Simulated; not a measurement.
Theory: DFT PBE, scalar-relativistic, plane waves, PAW. All cells share a 420 eV cutoff and Γ-centred k meshes spaced at most about 0.3 Å⁻¹ (about 0.25 or finer for metals, 2π included). No spin polarisation.

Each guess is relaxed in cell and atoms at zero pressure, on a coarse mesh first where it starts far from rest and then on a converged one. The steps can't lower the symmetry of the start, but it can rise. Energies are static (0 K, no zero-point motion).

Two unrelaxed guesses for Ir₃O:

A. (collinear spin from parallel moments)

```
Ir O
1.0
    -2.51356    2.51356    2.51356
     2.51356   -2.51356    2.51356
     2.51356    2.51356   -2.51356
Ir O
3 1
Cartesian
  2.5136 0.0000 0.0000
  0.0000 2.5136 0.0000
  0.0000 0.0000 2.5136
  0.0000 0.0000 0.0000
```

B. (collinear spin from parallel moments)

```
Ir O
1.0
     2.67827    0.00000    0.00000
    -1.33914    2.31945    0.00000
     0.00000    0.00000    6.73862
Ir O
3 1
Direct
  0.33333 0.66667 0.50000
  0.00000 0.00000 0.80333
  0.00000 0.00000 0.19667
  0.33333 0.66667 0.00000
```

Question: Which guess leads to the lower structure, and by how much?

Answer: B ends lower, by 0.86 eV/atom. A: Im-3m at 15.9 Å³/atom → Im-3m at 15.1 Å³/atom; B: P-6m2 at 10.5 Å³/atom → P-6m2 at 12.9 Å³/atom. Counting Ir atoms around O (those within 1.25 times the shortest such distance or 1.15 times the sum of covalent radii; the shortest distance is added where it is long for a bond), the end of A has O 6 from 2.5 Å and the end of B has O 6. End of A. Conventional cell: a = 4.949 Å. Ir is surrounded by 2 O at 2.47 Å and 4 Ir at 2.47 Å; around O lie 6 Ir at 2.47 Å. End of B. Conventional cell: a = 2.752 Å, c = 7.869 Å. Ir on a site of symmetry -6m2 has 12 Ir at 2.70–2.75 Å; around Ir on a site of symmetry 3m lie 3 O at 2.36 Å and 9 Ir at 2.70–2.75 Å; O has 6 Ir at 2.36 Å and 6 O at 2.75 Å.

Ends held by symmetry can be saddle points. Even the lowest of the cells shown lies +0.35 eV/atom against the elements. These runs have no spin–orbit coupling, which can matter for Ir. In P-6m2, Im-3m an odd number of electrons in the primitive cell allows no gap without spin; a larger cell or a magnetic state could open one. Some types were kept out of the candidates beforehand, so the set may lack a known form.
